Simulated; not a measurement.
A trial cell of InGa2N3, before relaxation:

```
CELL_PARAMETERS angstrom
-1.76595 1.76595 7.49229
1.76595 -1.76595 7.49229
1.76595 1.76595 -7.49229
ATOMIC_POSITIONS crystal
In 0.00000 0.00000 0.00000
Ga 0.66667 0.66667 0.00000
Ga 0.33333 0.33333 0.00000
N 0.83333 0.83333 0.00000
N 0.50000 0.50000 0.00000
N 0.16667 0.16667 0.00000
```

The calculation used DFT PBE, scalar-relativistic, plane waves, PAW. Cutoff 420 eV, Gaussian smearing, Γ-centred meshes. Cell and atoms relax first on a coarse mesh and then on a converged one. In between, the cell is made exact in the group found at 0.06 Å. The steps can't lower the symmetry of their start. No spin polarisation in the relaxation; trial moments died out in a coarse test.

A guess keeps its type if space group and coordination stay and the shape of the cell changes little (axis ratios within about 15 %, angles within 6°); the volume may change.

Task: Does this structure survive the relaxation?

Result: It keeps its type. The symmetry stays I4/mmm (No. 139). The volume per atom shrinks by 29.5 %, from 15.6 to 11.0 Å³. The shortest distance goes from 2.50 Å (Ga–N and In–N) to 2.04 Å (Ga–N). The ratio c/a of the conventional cell changes by a factor of 0.99. Counting neighbours within 15 % of an atom's shortest distance, the start has Ga 6, In 6, N 6 and the end Ga 6, In 6, N 6.

The last run used a 16×16×16 mesh for its 6-atom cell and Gaussian smearing of 0.01 eV. A structure relaxed within its symmetry needn't be a true minimum. Another cell of InGa2N3 relaxed alike, in P-3m1, lies 22 meV/atom lower, so this cell isn't the stable form at this level.

Wall times with 6 atoms in the input, where recorded: PBE single point (2 runs), 4.2 to 15 s each; PBE cell relaxation (3 runs), 28 to 99 s each. They ran on one thread of Intel Xeon Platinum 8488C (Sapphire Rapids). Launch command: `dft run input.yaml --threads 1 --pin off --max-ram 2560MiB --backend cpu --events-out ev --progress --plain --runs-dir out`. Each time covers all that its run computed. The hosts were shared, so the times are rough. The program was a development build.
